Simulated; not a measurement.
**GdB2 (AlB2-type structure)**

Level of theory: DFT, PBE, scalar-relativistic, collinear spin; plane waves to 420 eV with PAW datasets, Γ-centred 12×12×10 mesh, 0.05 eV Gaussian smearing. The datasets are the program's generated set soft_2.

```xyz
3
Lattice="3.2945 0.0000 0.0000 -1.6473 2.8531 0.0000 0.0000 0.0000 3.9509" Properties=species:S:1:pos:R:3 pbc="T T T"
Gd    0.0000    0.0000    0.0000
B     0.0000    1.9021    1.9754
B     1.6473    0.9510    1.9754
```

The compound is reported in the structure type of the start.

Magnetic state: ferromagnetic, site spin moments Gd 6.98 μB.

The run above is the reference. The same cell was run again with other input settings; several of them aren't fit for production, so the rows show the settings' effect and aren't properties of the material.

| keys changed | outcome | ΔE (meV/atom) | P (GPa) | gap on the mesh (eV) | cell moment (μB) | largest force component (eV/Å) | SCF iterations | rough core-seconds | new warnings |
| --- | --- | --- | --- | --- | --- | --- | --- | --- | --- |
| none (reference) | converged | 0.0 | 0.0 | metal | 7.23 | 0.000 | – | – | – |
| kpoints.mp_grid.grid: [12, 12, 10] → [6, 6, 5]; basis.xc_grid: 4 | converged | -6.6 | -0.3 | metal | 7.19 | 0.000 | 11 | 8 | – |
| hamiltonian.pseudopotentials: {"kind": "nc"} | refused | – | – | – | – | – | 0 | 0.1 | – |
| hamiltonian.xc: "pbe" → "r2scan"; scf.occupations.method: "gaussian" → "fermi_dirac"; scf.occupations.width: 0.05 → 0.01 | converged | – | 0.6 | metal | 7.50 | 0.000 | 13 | 23 | cutoff below recommended |
| scf.initial_density.chi_scale: 0.0 | converged | 0.0 | 0.0 | metal | 7.23 | 0.000 | 10 | 13 | – |
| scf.initial_density.chi_scale: 0.1; accuracy: "medium" | converged | 0.0 | 0.0 | metal | 7.23 | 0.000 | 10 | 16 | – |

ΔE is the energy with the smearing extrapolated to zero. It is left out where the change alters the Hamiltonian or the spin treatment. The varied runs start from atomic densities (corrected by the program's trained start where that serves), with the default search for lower states unless a row changes it, while the reference went on from a saved state, so a magnet may end in another state whatever the setting.

Q: What happens with these changes: basis.ecutwfc: 420 → "500 eV"?

A: outcome converged, ΔE (meV/atom) -1.3, P (GPa) 0.0, gap on the mesh (eV) metal, cell moment (μB) 7.23, largest force component (eV/Å) 0.000, SCF iterations 10, rough core-seconds 18.

Q: What happens with these changes: scf.occupations.method: "gaussian" → "cold"; scf.occupations.width: 0.05 → 0.3?

A: outcome converged, ΔE (meV/atom) 0.1, P (GPa) 0.0, gap on the mesh (eV) metal, cell moment (μB) 7.25, largest force component (eV/Å) 0.000, SCF iterations 13, rough core-seconds 22.

1 further run (cut off, refused for memory, with changed atoms or starts, or in doubt) is left out.

Of the reference: Without a U the 4f levels of Gd lie too near the Fermi level, so their share of the states there, and what hangs on it, is overstated. No spin–orbit coupling, a notable omission for heavy elements. The run wasn't fully tested for a lower electronic state. Site moments are of spin, integrated over atomic spheres.

Hardware for the timed runs behind this: 2 threads of Intel Xeon Platinum 8259CL (Skylake/Cascade Lake). The hosts were shared, and the program was a development build.
